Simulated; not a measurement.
An input:

```yaml
crystal:
  lattice:
    - [0.0, 2.9407262273, 2.9407262273]
    - [2.9407262273, 0.0, 2.9407262273]
    - [2.9407262273, 2.9407262273, 0.0]
  atoms:
    - { symbol: Al, position: [0.125, 0.125, 0.125] }
    - { symbol: Al, position: [0.875, 0.875, 0.875] }
hamiltonian:
  xc: pbe
  pseudopotentials:
    kind: paw
    paw:
      Al: "pseudopotentials/Al.paw"
basis:
  ecutwfc: 420
  fft_grid_basis: typed
kpoints:
  mp_grid: { grid: [15, 15, 15], shift: [0, 0, 0] }
magnetization:
  spin_polarized: false
scf:
  occupations: { method: fermi_dirac, width: 0.1 }
output:
  stress: true
```

Output

```
Engine: dft, x86_64-unknown-linux-gnu
Pseudopotentials: kind: paw
Pseudopotential: Al, paw, valence charge 3, recommended cutoff 420 eV (normal) 
Functional definition: PBE
  parameter kappa = 0.804
  parameter beta = 0.06672455060314922
  exchange = pbe_x(kappa = kappa, mu = beta*pi^2/3)
  correlation = pbe_c(beta = beta)
Crystal: 2 atoms, lattice volume = 50.862 Å³
Basis set: ecut = 420 eV, 965 PW (Γ)
Bands: 7, of which v1, the nominal top of the filled ones, is band 3 counted from 1 (2 counted from 0)
Symmetry: 48 space group operations
Space group: Fd-3m (ITA 227), of the structure as read, at distance tolerance 3.7e-5 Å
k-points: 120 of 3375
Non-local potential: Al, projectors of the file, l = 0: 2, l = 1: 2, l = 2: 1
PAW form: soft (Blöchl's): semilocal exchange-correlation on the pseudo side does not see the compensation charge
PAW one-centre angular grid: Al, 110 points (default); XC on 64 Gauss nodes
Initial density: superposition of atomic densities (neutral atoms: chi_scale 0, normalization atom), corrected by the library's trained network
Initial wavefunctions: pseudopotential atomic-orbital guess
Functional: x = pbe(κ = 0.804, μ = 0.2195149727645171), c = pbe(β = 0.06672455060314922)
SCF iter   1: F=—  HF=-1073.486733 eV  |F-HF|=—  |Δ(HF+E_count)|=         —  Δρ=8.74e-4  dr2=2.84e-4  ethr=1.77e-3  ⟨swp⟩=5.5  Hψ=7609  notcnv=0
SCF iter   2: F=—  HF=-1073.487141 eV  |F-HF|=—  |Δ(HF+E_count)|=   4.08e-4  Δρ=5.72e-4  dr2=1.28e-4  ethr=4.73e-6  ⟨swp⟩=2.4  Hψ=2040  notcnv=0
SCF iter   3: F=—  HF=-1073.487472 eV  |F-HF|=—  |Δ(HF+E_count)|=   3.31e-4  Δρ=5.99e-5  dr2=3.34e-6  ethr=2.13e-6  ⟨swp⟩=2.1  Hψ=1187  notcnv=0
SCF iter   4: F=—  HF=-1073.487474 eV  |F-HF|=—  |Δ(HF+E_count)|=   2.17e-6  Δρ=2.03e-5  dr2=2.62e-7  ethr=5.57e-8  ⟨swp⟩=2.4  Hψ=1206  notcnv=0
iter 5 did not close the SCF: its close was put off for the readings that it lacked (scf_convergence_deferred on its scf_iter line)
SCF iter   5: F=-1073.487474 eV  HF=-1073.487474 eV  |F-HF|=4.04e-9  |Δ(HF+E_count)|=   7.20e-9  Δρ=5.38e-6  dr2=1.80e-8  ethr=4.37e-9  ⟨swp⟩=2.0  Hψ=1145  notcnv=0
SCF iter   6: F=-1073.487474 eV  HF=-1073.487474 eV  |F-HF|=7.25e-11  |Δ(HF+E_count)|=   2.42e-9  Δρ=7.75e-7  dr2=3.60e-10  ethr=3.01e-10  ⟨swp⟩=1.9  Hψ=2534  notcnv=0
SCF 1 converged in 6 iterations: F = -1073.487474 eV  dr2 = 3.60e-10
SCF converged after 6 iterations
Free energy (F): -1073.487474 eV
Harris-Foulkes:  -1073.487474 eV  (|F-HF|=7.25e-11)
Internal energy: -1073.439493 eV  (E = F + TS)
E sigma→0 (E₀):  -1073.463484 eV
Entropy (-TS):   -0.047981 eV (-23.990 meV/atom)
Fermi energy:    3.291721 eV
--- Per-component energies (eV) ---
  E_band       = 0.286200
  E_kinetic    = 41.181039
  E_local      = -12.114942  (includes V_loc(G=0)·N_el)
  E_nonlocal   = 22.822593
  E_hartree    = 5.028547
  E_xc         = -76.554475
  E_vxc        = -53.924454  (∫ρ·V_xc dr)
  E_paw        = -935.105067  (= ΣΔE_a)
  E_vpaw       = -7.735063  (= ΣTr[D̂ρ^β])
  E_aug_tail   = -0.000004  (compensation charges beyond the density's cutoff)
  E_ewald      = -118.697183
  E_smearing   = -0.047981  (= −TS)
  E_closure    = 0.000000  (closes the sum)
  Σ components = -1073.487474   (vs F -1073.487474, Δ=0.00e0)
--- Stress (GPa, compression-positive) ---
        3.753415      -0.000000      -0.000000
       -0.000000       3.753415      -0.000000
        0.000000      -0.000000       3.753415
  P = ⅓ Tr σ = 3.7534 GPa (37.534 kbar)
```

The PBE equation of state behind this (2 atoms in its input) needed 3.9 s of wall time on one thread (processor not recorded). The program was a development build.
